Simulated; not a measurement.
## Sr3Zn2H: competing structures

Computed with an electronic-structure code, DFT PBE, scalar-relativistic, plane waves, PAW. All cells share a 420 eV cutoff and Γ-centred k meshes spaced at most about 0.3 Å⁻¹ (about 0.25 or finer for metals, 2π included). No spin polarisation.

The zero of energy is the elements' standard structures at the same level (H₂ as a molecule); no fitted shifts are applied.

These are static total energies at zero pressure. Larger cells and other orderings weren't all tried, so the list isn't exhaustive. With hydrogen, zero-point motion can shift formation energies by some tens of meV/atom.

Invented guesses were relaxed alike, and ends that match in structure were merged. ΔE counts from the first row. Coordination counts Sr or Zn atoms around H (for each partner element, those within 1.25 times its shortest distance or 1.15 times the sum of covalent radii, where it is the nearest in units of that sum or under 1.3; the shortest distance is added where it is long for a bond). The ends were matched against large subsets of the Crystallography Open Database and the Materials Project, so a missing match doesn't prove that a structure is unreported.

```csv
#,reached from,type and space group,atoms,Å³/atom,coordination,ΔE (meV/atom),gap on mesh (eV),in databases
1,Mg3HgAu2 type (P4/mmm),P4/mmm (No. 123),6,27.8,H 8 from 3.3 Å,0,0.00,no match
2,random cell,P6/mmm (No. 191),6,29.3,H 8,226,0.00,no match
3,Zr2As3Se type (P4mm),P4mm (No. 99),6,37.9,H 1,279,0.00,no match
4,random cell,P-6m2 (No. 187),6,56.4,H 3,323,0.00,no match
5,random cell,P4/mmm (No. 123),6,38.6,H 2,424,0.00,no match
```

The lowest: Space group P4/mmm (No. 123), tetragonal, a = 3.778 Å, c = 11.692 Å. Sr on a site of symmetry 4mm has 4 H at 3.28 Å, 4 Zn at 3.33 Å and 6 Sr at 3.78–3.95 Å; Sr on a site of symmetry 4/mmm is surrounded by 8 Zn at 3.32 Å and 6 Sr at 3.78–3.95 Å; Zn has 8 Sr at 3.32–3.33 Å, 5 Zn at 3.78–3.94 Å and 1 H at 3.88 Å; around H lie 8 Sr at 3.28 Å, 4 H at 3.78 Å and 2 Zn at 3.88 Å. Its energy over the elements is −0.07 eV/atom. A negative formation energy is needed for stability but isn't enough: competing phases decide. An observed structure of this formula, if there is one, may be missing.

```cif
data_structure
_symmetry_space_group_name_H-M 'P4/mmm'
_symmetry_Int_Tables_number 123
_cell_length_a 3.7782
_cell_length_b 3.7782
_cell_length_c 11.6921
_cell_angle_alpha 90.000
_cell_angle_beta 90.000
_cell_angle_gamma 90.000
_cell_volume 166.90
loop_
_atom_site_label
_atom_site_type_symbol
_atom_site_symmetry_multiplicity
_atom_site_Wyckoff_symbol
_atom_site_fract_x
_atom_site_fract_y
_atom_site_fract_z
_atom_site_occupancy
Sr1 Sr 2 h 0.50000 0.50000 0.16224 1
Sr2 Sr 1 d 0.50000 0.50000 0.50000 1
Zn1 Zn 2 g 0.00000 0.00000 0.33158 1
H1 H 1 a 0.00000 0.00000 0.00000 1
```

The second: Space group P6/mmm (No. 191), hexagonal, a = 5.741 Å, c = 6.167 Å. Around Sr on a site of symmetry -6m2 lie 2 Zn at 3.08 Å, 3 Sr at 3.31 Å and 3 H at 3.31 Å; Sr on a site of symmetry 6/mmm has 2 H at 3.08 Å and 6 Zn at 3.31 Å; around Zn lie 2 Sr at 3.08 Å, 3 Zn at 3.31 Å and 3 Sr at 3.31 Å; H is surrounded by 2 Sr at 3.08 Å and 6 Sr at 3.31 Å. Counting Sr or Zn atoms around H, the first has H 8 from 3.3 Å and the second has H 8. Cells relaxed within their symmetry can be saddle points.

```yaml
crystal:
  lattice:
    - [5.74073, 0.00000, 0.00000]
    - [-2.87037, 4.97162, 0.00000]
    - [0.00000, 0.00000, 6.16698]
  atoms:
    - { symbol: Sr, position: [0.33333, 0.66667, 0.50000] }
    - { symbol: Sr, position: [0.66667, 0.33333, 0.50000] }
    - { symbol: Sr, position: [0.00000, 0.00000, 0.00000] }
    - { symbol: Zn, position: [0.33333, 0.66667, 0.00000] }
    - { symbol: Zn, position: [0.66667, 0.33333, 0.00000] }
    - { symbol: H, position: [0.00000, 0.00000, 0.50000] }
```

Some structure types and database cells were kept out of the candidates from the start, so a known form may be missing.
